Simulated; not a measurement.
B4SbN3 as one 8-atom ordering on the zincblende lattice (it has left that coordination), 8 atoms and 42 valence electrons in a cell of about 73 Å³, was run 5 times, each time on 4 threads of Arm Neoverse V2 (shared host).

```json
{"run": "relaxation, PBE", "k mesh": "10×10×10", "irreducible k": "116", "cutoff (eV)": "420", "plane waves": "1437", "bands": "29", "SCF iterations": "159", "wall time": "96 s", "peak host memory (GiB)": "0.5"}
{"run": "relaxation, r2SCAN", "k mesh": "10×10×10", "irreducible k": "116", "cutoff (eV)": "500", "plane waves": "1849", "bands": "29", "SCF iterations": "80", "wall time": "100 s", "peak host memory (GiB)": "0.66"}
{"run": "bands, PBE", "k mesh": "10×10×10", "irreducible k": "116", "cutoff (eV)": "420", "plane waves": "1449", "bands": "27", "SCF iterations": "11", "wall time": "9.1 s", "peak host memory (GiB)": "0.47"}
{"run": "single point, r2SCAN", "k mesh": "10×10×10", "irreducible k": "116", "cutoff (eV)": "500", "plane waves": "1849", "bands": "27", "SCF iterations": "12", "wall time": "18 s", "peak host memory (GiB)": "0.62"}
{"run": "single point, PBE+SOC", "k mesh": "10×10×10", "irreducible k": "116", "cutoff (eV)": "420", "plane waves": "1449", "bands": "54", "SCF iterations": "12", "wall time": "54 s", "peak host memory (GiB)": "1.2"}
```

The slowest run (relaxation, r2SCAN) took about 11 times as long as the quickest (bands, PBE).

Only the levels marked +SOC include spin-orbit coupling.
